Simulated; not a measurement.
The calculation used DFT PBE, scalar-relativistic, plane waves, PAW. Settings: cutoff 420 eV, Γ-centred meshes spaced at most about 0.3 Å⁻¹, and about 0.25 Å⁻¹ or finer for metals (2π included), Gaussian smearing. No spin polarisation.

Temperature and zero-point effects are left out.

Two relaxed structures of Cu4Sn3:

A.

Space group I-43d (No. 220). a = 7.992 Å, b = 7.992 Å, c = 7.992 Å, α = 90.00°, β = 90.00°, γ = 90.00°
| atom | site | symmetry | x | y | z |
| --- | --- | --- | --- | --- | --- |
| Cu | 16c | .3. | 0.9062 | 0.4062 | 0.0938 |
| Sn | 12a | -4.. | 0.2500 | 0.3750 | 0.0000 |

B.

Space group P-62m (No. 189). a = 7.443 Å, b = 7.443 Å, c = 5.272 Å, α = 90.00°, β = 90.00°, γ = 120.00°
| atom | site | symmetry | x | y | z |
| --- | --- | --- | --- | --- | --- |
| Cu | 6i | ..m | 0.0000 | 0.3532 | 0.2521 |
| Cu | 2c | -6.. | 0.6667 | 0.3333 | 0.0000 |
| Sn | 3f | m2m | 0.2871 | 0.2871 | 0.0000 |
| Sn | 2d | -6.. | 0.6667 | 0.3333 | 0.5000 |
| Sn | 1b | -62m | 0.0000 | 0.0000 | 0.5000 |

**Question.** Which would you expect to be lower, and how large is the difference?

**Answer.** B is lower, by 106 meV/atom. A has space group I-43d (No. 220), 18.2 Å³/atom and no gap on its mesh; B has space group P-62m (No. 189), 18.1 Å³/atom and no gap. Counting all near atoms (those within 1.25 times the shortest distance at each site; a plus sign parts nearer from farther groups; a slash parts the counts of unlike sites), A has Cu 9, Sn 8 and B has Cu 10/11, Sn 8/6+6. In A, Cu is surrounded by 3 Sn at 2.68 Å, 3 Sn at 2.86 Å and 3 Cu at 2.91 Å; around Sn lie 4 Cu at 2.68 Å and 4 Cu at 2.86 Å. In B, around Cu on a site of symmetry m lie 4 Cu at 2.61–2.75 Å, 4 Sn at 2.74–2.76 Å and 2 Sn at 2.94–2.99 Å; Cu on a site of symmetry -6 has 5 Sn at 2.64–2.67 Å and 6 Cu at 2.75 Å; Sn on a site of symmetry m2m has 6 Cu at 2.67–2.76 Å, 2 Cu at 2.99 Å and 2 Sn at 3.39 Å; 2 more sites not described. Both come from invented guesses.

Cells relaxed within their symmetry can be saddle points.
